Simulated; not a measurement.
Input

```yaml
crystal:
  lattice:
    - [0.0, 2.0610704728, 2.0610704728]
    - [2.0610704728, 0.0, 2.0610704728]
    - [2.0610704728, 2.0610704728, 0.0]
  atoms:
    - { symbol: Nb, position: [0.0, 0.0, 0.0] }
hamiltonian:
  xc: revpbe
  pseudopotentials:
    kind: paw
    paw:
      Nb: "pseudopotentials/Nb.paw"
basis:
  ecutwfc: 420
  fft_grid_basis: typed
kpoints:
  mp_grid: { grid: [14, 14, 14], shift: [0, 0, 0] }
magnetization:
  spin_polarized: false
scf:
  occupations: { method: fermi_dirac, width: 0.1 }
  lower_state_search: "off"
output:
  stress: true
```

and its output:

```
Engine: dft, aarch64-unknown-linux-gnu
Pseudopotentials: kind: paw
Pseudopotential: Nb, paw, valence charge 13, recommended cutoff 420 eV (normal) 
Functional definition: revPBE
  parameter kappa = 1.245
  parameter beta = 0.06672455060314922
  exchange = pbe_x(kappa = kappa, mu = beta*pi^2/3)
  correlation = pbe_c(beta = beta)
Crystal: 1 atoms, lattice volume = 17.511 Å³
Basis set: ecut = 420 eV, 331 PW (Γ)
Bands: 11, of which v1, the nominal top of the filled ones, is band 7 counted from 1 (6 counted from 0)
Symmetry: 48 space group operations
Space group: Fm-3m (ITA 225), of the structure as read, at distance tolerance 2.6e-5 Å
k-points: 104 of 2744
Non-local potential: Nb, projectors of the file, l = 0: 3, l = 1: 2, l = 2: 2, l = 3: 1
PAW form: soft (Blöchl's): semilocal exchange-correlation on the pseudo side does not see the compensation charge
PAW frozen core: Nb, regenerated for the run's functional, and the local potential with it (the file was generated under x = pbe(κ = 0.804, μ = 0.2195149727645171), c = pbe(β = 0.06672455060314922))
PAW one-centre angular grid: Nb, 590 points (default); XC on 64 Gauss nodes
Initial density: superposition of atomic densities (neutral atoms: chi_scale 0, normalization atom), corrected by the library's trained network
Initial wavefunctions: pseudopotential atomic-orbital guess
Functional: x = revpbe(κ = 1.245, μ = 0.2195149727645171), c = pbe(β = 0.06672455060314922)
SCF iter   1: F=—  HF=-4556.836612 eV  |F-HF|=—  |Δ(HF+E_count)|=         —  Δρ=3.63e-3  dr2=6.86e-4  ethr=1.77e-3  ⟨swp⟩=5.0  Hψ=6667  notcnv=0
SCF iter   2: F=—  HF=-4556.836875 eV  |F-HF|=—  |Δ(HF+E_count)|=   2.64e-4  Δρ=1.82e-3  dr2=1.70e-4  ethr=5.28e-6  ⟨swp⟩=1.9  Hψ=2212  notcnv=0
SCF iter   3: F=—  HF=-4556.836991 eV  |F-HF|=—  |Δ(HF+E_count)|=   1.15e-4  Δρ=1.20e-4  dr2=9.38e-7  ethr=1.31e-6  ⟨swp⟩=2.2  Hψ=1347  notcnv=0
SCF iter   4: F=—  HF=-4556.836990 eV  |F-HF|=—  |Δ(HF+E_count)|=   3.90e-7  Δρ=2.88e-5  dr2=8.42e-8  ethr=7.22e-9  ⟨swp⟩=2.0  Hψ=1827  notcnv=0
iter 5 did not close the SCF: its close was put off for the readings that it lacked (scf_convergence_deferred on its scf_iter line)
SCF iter   5: F=-4556.836990 eV  HF=-4556.836990 eV  |F-HF|=6.70e-9  |Δ(HF+E_count)|=   1.13e-8  Δρ=1.21e-5  dr2=1.16e-8  ethr=6.48e-10  ⟨swp⟩=2.1  Hψ=1676  notcnv=0
SCF iter   6: F=-4556.836990 eV  HF=-4556.836990 eV  |F-HF|=4.82e-11  |Δ(HF+E_count)|=   3.35e-9  Δρ=1.31e-6  dr2=1.34e-10  ethr=8.95e-11  ⟨swp⟩=1.9  Hψ=3584  notcnv=0
SCF 1 converged in 6 iterations: F = -4556.836990 eV  dr2 = 1.34e-10
SCF converged after 6 iterations
Free energy (F): -4556.836990 eV
Harris-Foulkes:  -4556.836990 eV  (|F-HF|=4.82e-11)
Internal energy: -4556.789396 eV  (E = F + TS)
E sigma→0 (E₀):  -4556.813193 eV
Entropy (-TS):   -0.047594 eV (-47.594 meV/atom)
Fermi energy:    18.816382 eV
--- Per-component energies (eV) ---
  E_band       = -58.593127
  E_kinetic    = 396.945208
  E_local      = -676.322411  (includes V_loc(G=0)·N_el)
  E_nonlocal   = 119.360336
  E_hartree    = 211.339245
  E_xc         = -176.448983
  E_vxc        = -213.932632  (∫ρ·V_xc dr)
  E_paw        = -3078.245236  (= ΣΔE_a)
  E_vpaw       = -107.322374  (= ΣTr[D̂ρ^β])
  E_aug_tail   = 0.000007  (compensation charges beyond the density's cutoff)
  E_ewald      = -1353.355670
  E_core_change = -0.061892  (= ΣΔE_core)
  E_smearing   = -0.047594  (= −TS)
  E_closure    = 0.000000  (closes the sum)
  Σ components = -4556.836990   (vs F -4556.836990, Δ=0.00e0)
--- Stress (GPa, compression-positive) ---
       14.999866       0.000000      -0.000000
       -0.000000      14.999866      -0.000000
       -0.000000      -0.000000      14.999866
  P = ⅓ Tr σ = 14.9999 GPa (149.999 kbar)
```

The revPBE equation of state behind this needed 0.59 s on 2 threads of Arm Neoverse V2. The host was shared, and the program was a development build.
